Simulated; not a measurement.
## Forms of CaGe3N: one energy to predict

Theory: DFT PBE, scalar-relativistic, plane waves, PAW. Settings: cutoff 420 eV, Γ-centred meshes spaced at most about 0.3 Å⁻¹, and about 0.25 Å⁻¹ or finer for metals (2π included), Gaussian smearing. No spin polarisation.

These are static total energies at zero pressure. Rows are sorted by volume; energies count from the lowest form computed. Coordination counts Ca or Ge atoms around N (for each partner element, those within 1.25 times its shortest distance or 1.15 times the sum of covalent radii, where it is the nearest in units of that sum or under 1.3; a plus sign parts groups by distance over the sum of covalent radii; the shortest distance is added where it exceeds 1.18 times the sum of covalent radii). The table shows 5 of 7 forms computed.

| row | form | source | atoms | coordination | V (Å³/atom) | gap on mesh (eV) | ΔE (meV/atom) |
| --- | --- | --- | --- | --- | --- | --- | --- |
| 1 | antiperovskite type, Pm-3m | invented | 5 | N 6 from 2.3 Å | 18.6 | 0 | 562 |
| 2 | Cmmm | invented | 5 | N 2+4 | 19.0 | 0 | 512 |
| 3 | R3m | invented | 5 | N 4 | 20.1 | 0 | ? |
| 4 | Pm | invented | 5 | N 4 | 20.1 | 0 | 0 |
| 5 | P-6m2 | invented | 5 | N 9 from 2.5 Å | 20.4 | 0 | 849 |

The cell of row 3:

Space group R3m:H (No. 160). a = 7.035 Å, b = 7.035 Å, c = 7.035 Å, α = 90.00°, β = 90.00°, γ = 120.00°
```json
{"atom": "Ca", "site": "3a", "symmetry": "3m", "x": "0.0000", "y": "0.0000", "z": "0.0078"}
{"atom": "Ge", "site": "9b", "symmetry": ".m", "x": "0.8478", "y": "0.1522", "z": "0.6231"}
{"atom": "N", "site": "3a", "symmetry": "3m", "x": "0.0000", "y": "0.0000", "z": "0.6848"}
```

Problem. How far above the lowest form does the open row lie?

Solution. 110 meV/atom, which puts it above row 4 and below row 2. Counting Ca or Ge atoms around N, row 3 and the lowest form (row 4) both have N 4.

An observed structure of this formula, if there is one, may be missing.

A magnetic state wasn't ruled out in cells without spin, among them Pm, R3m, Cmmm, Pm-3m, P-6m2. Cells relaxed within their symmetry can be saddle points. Some candidate types were left out of the draw beforehand, so a known form may be missing.
